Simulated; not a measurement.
What strain does to AlP (zincblende)

AlP in the zincblende structure, relaxed with r2SCAN. Space group F-43m (No. 216), cubic; a = 5.479 Å in the conventional setting, 20.55 Å³ an atom. Around Al lie 4 P at 2.37 Å; around P lie 4 Al at 2.37 Å.

The axes x, y and z are those of this cell:
```yaml
crystal:
  lattice:
    - [0.00000, 2.73926, 2.73926]
    - [2.73926, 0.00000, 2.73926]
    - [2.73926, 2.73926, 0.00000]
  atoms:
    - { symbol: Al, position: [0.00000, 0.00000, 0.00000] }
    - { symbol: P, position: [0.25000, 0.25000, 0.25000] }
```

Unstrained: With PBE the valence top lies at Γ and the conduction bottom at X, 1.602 eV higher; the smallest vertical gap, at Γ, is 3.221 eV. r2SCAN gives an indirect gap of 1.927 eV, from Γ to X; the least direct gap is 3.908 eV at Γ. HSE06 gives an indirect gap of 2.285 eV, from Γ to X; the least direct gap is 4.157 eV at Γ. Meshes: PBE 8×8×8, r2SCAN 8×8×8, HSE06 6×6×6. Strains are changes of length per length. After each strain the atoms were relaxed again with r2SCAN within the symmetry that the strain leaves, so tilts or polar shifts that break it weren't tested; points keep the names that they have in the unstrained zone. (Simulation; spin polarisation is off.)

Changes of the least gap in eV (an overlap counts as a negative gap):
```json
{"strain": "epitaxial -4.0 % in the plane normal to [111], free normal strain +2.20 %", "volume change (%)": "-5.8", "space group": "R3m", "PBE": "-0.440", "r2SCAN": "-0.447", "HSE06": "-0.447", "G0W0@PBE (mesh)": "-0.43", "energy rise, r2SCAN (meV/atom)": "44.2"}
{"strain": "epitaxial -3.0 % in the plane normal to [111], free normal strain +1.62 %", "volume change (%)": "-4.4", "space group": "R3m", "PBE": "-0.300", "r2SCAN": "-0.304", "HSE06": "-0.304", "G0W0@PBE (mesh)": "-0.29", "energy rise, r2SCAN (meV/atom)": "24.5"}
{"strain": "epitaxial -2.0 % in the plane normal to [111], free normal strain +1.07 %", "volume change (%)": "-2.9", "space group": "R3m", "PBE": "-0.181", "r2SCAN": "-0.183", "HSE06": "-0.183", "G0W0@PBE (mesh)": "-0.17", "energy rise, r2SCAN (meV/atom)": "10.7"}
{"strain": "epitaxial -1.0 % in the plane normal to [111], free normal strain +0.50 %", "volume change (%)": "-1.5", "space group": "R3m", "PBE": "-0.080", "r2SCAN": "-0.080", "HSE06": "-0.080", "G0W0@PBE (mesh)": "-0.07", "energy rise, r2SCAN (meV/atom)": "2.7"}
{"strain": "epitaxial +1.0 % in the plane normal to [111], free normal strain -0.50 %", "volume change (%)": "+1.5", "space group": "R3m", "PBE": "-0.054", "r2SCAN": "-0.060", "HSE06": "-0.057", "G0W0@PBE (mesh)": "-0.06", "energy rise, r2SCAN (meV/atom)": "2.5"}
{"strain": "epitaxial +2.0 % in the plane normal to [111], free normal strain -1.00 %", "volume change (%)": "+3.0", "space group": "R3m", "PBE": "-0.112", "r2SCAN": "-0.125", "HSE06": "-0.118", "G0W0@PBE (mesh)": "-0.13", "energy rise, r2SCAN (meV/atom)": "10.0"}
{"strain": "epitaxial +3.0 % in the plane normal to [111], free normal strain -1.46 %", "volume change (%)": "+4.5", "space group": "R3m", "PBE": "-0.169", "r2SCAN": "-0.190", "HSE06": "-0.179", "G0W0@PBE (mesh)": "-0.19", "energy rise, r2SCAN (meV/atom)": "22.1"}
{"strain": "epitaxial +4.0 % in the plane normal to [111], free normal strain -1.89 %", "volume change (%)": "+6.1", "space group": "R3m", "PBE": "-0.218", "r2SCAN": "-0.246", "HSE06": "-0.230", "G0W0@PBE (mesh)": "-0.25", "energy rise, r2SCAN (meV/atom)": "38.6"}
```
Unstrained, G0W0@PBE with 171 empty bands, a screening cutoff of 150 eV and a 4×4×4 mesh gives 2.31 eV on its mesh; the band count follows the volume. No extrapolation in bands, cutoff or mesh was made for G0W0.

Epitaxial -4.0 % in the plane normal to [111], free normal strain +2.20 %. HSE06: the gap goes from 2.285 to 1.838 eV (-0.447 eV); with r2SCAN the top three valence levels at Γ, degenerate before, become 2+1 from the top over 656 meV. Stress change with r2SCAN, compression positive: xx +6.00, yy +6.00, zz +6.00, xy -3.01, xz -3.01, yz -3.01 GPa.

Epitaxial -3.0 % in the plane normal to [111], free normal strain +1.62 %. HSE06: the gap goes from 2.285 to 1.981 eV (-0.304 eV); with r2SCAN the top three valence levels at Γ, degenerate before, become 2+1 from the top over 465 meV. Stress change with r2SCAN, compression positive: xx +4.39, yy +4.39, zz +4.39, xy -2.20, xz -2.20, yz -2.20 GPa.

Epitaxial -2.0 % in the plane normal to [111], free normal strain +1.07 %. HSE06: the gap goes from 2.285 to 2.102 eV (-0.183 eV); with r2SCAN the top three valence levels at Γ, degenerate before, become 2+1 from the top over 294 meV. Stress change with r2SCAN, compression positive: xx +2.84, yy +2.84, zz +2.84, xy -1.42, xz -1.42, yz -1.42 GPa.

Epitaxial -1.0 % in the plane normal to [111], free normal strain +0.50 %. HSE06: the gap goes from 2.285 to 2.205 eV (-0.080 eV); with r2SCAN the top three valence levels at Γ, degenerate before, become 2+1 from the top over 135 meV. Stress change with r2SCAN, compression positive: xx +1.41, yy +1.41, zz +1.41, xy -0.69, xz -0.69, yz -0.69 GPa.

Epitaxial +1.0 % in the plane normal to [111], free normal strain -0.50 %. HSE06: the gap goes from 2.285 to 2.228 eV (-0.057 eV); with r2SCAN the top three valence levels at Γ, degenerate before, become 1+2 from the top over 119 meV. Stress change with r2SCAN, compression positive: xx -1.31, yy -1.31, zz -1.31, xy +0.65, xz +0.65, yz +0.65 GPa.

Epitaxial +2.0 % in the plane normal to [111], free normal strain -1.00 %. HSE06: the gap goes from 2.285 to 2.167 eV (-0.118 eV); with r2SCAN the top three valence levels at Γ, degenerate before, become 1+2 from the top over 224 meV. Stress change with r2SCAN, compression positive: xx -2.52, yy -2.52, zz -2.52, xy +1.27, xz +1.27, yz +1.27 GPa.

Epitaxial +3.0 % in the plane normal to [111], free normal strain -1.46 %. HSE06: the gap goes from 2.285 to 2.106 eV (-0.179 eV); with r2SCAN the top three valence levels at Γ, degenerate before, become 1+2 from the top over 312 meV. Stress change with r2SCAN, compression positive: xx -3.67, yy -3.67, zz -3.67, xy +1.84, xz +1.84, yz +1.84 GPa.

Epitaxial +4.0 % in the plane normal to [111], free normal strain -1.89 %. HSE06: the gap goes from 2.285 to 2.055 eV (-0.230 eV); with r2SCAN the top three valence levels at Γ, degenerate before, become 1+2 from the top over 376 meV. Stress change with r2SCAN, compression positive: xx -4.73, yy -4.73, zz -4.73, xy +2.38, xz +2.38, yz +2.38 GPa.

The meshes of the hybrids are coarse, so their gaps aren't converged to the digits shown.

The splittings at Γ are without spin-orbit coupling, which regroups them where it is of like size or larger.

Cost: 36 timed runs behind this (inputs of 2 atoms) took 0.7 to 26 s of wall time each (median 4.7 s), on 2 threads of AMD EPYC 7R13 (Zen 3), plus one NVIDIA H100 GPU for 18 of the runs. Among them: PBE single point (9 runs), 0.7 to 1.3 s each on 2 threads; r2SCAN single point (9 runs), 1.4 to 2.8 s each on 2 threads; HSE06 single point (9 runs), 15 to 26 s each on one NVIDIA H100 GPU, with 2 threads. This isn't a like-for-like benchmark. The hosts were shared with other jobs. The program was a development build.
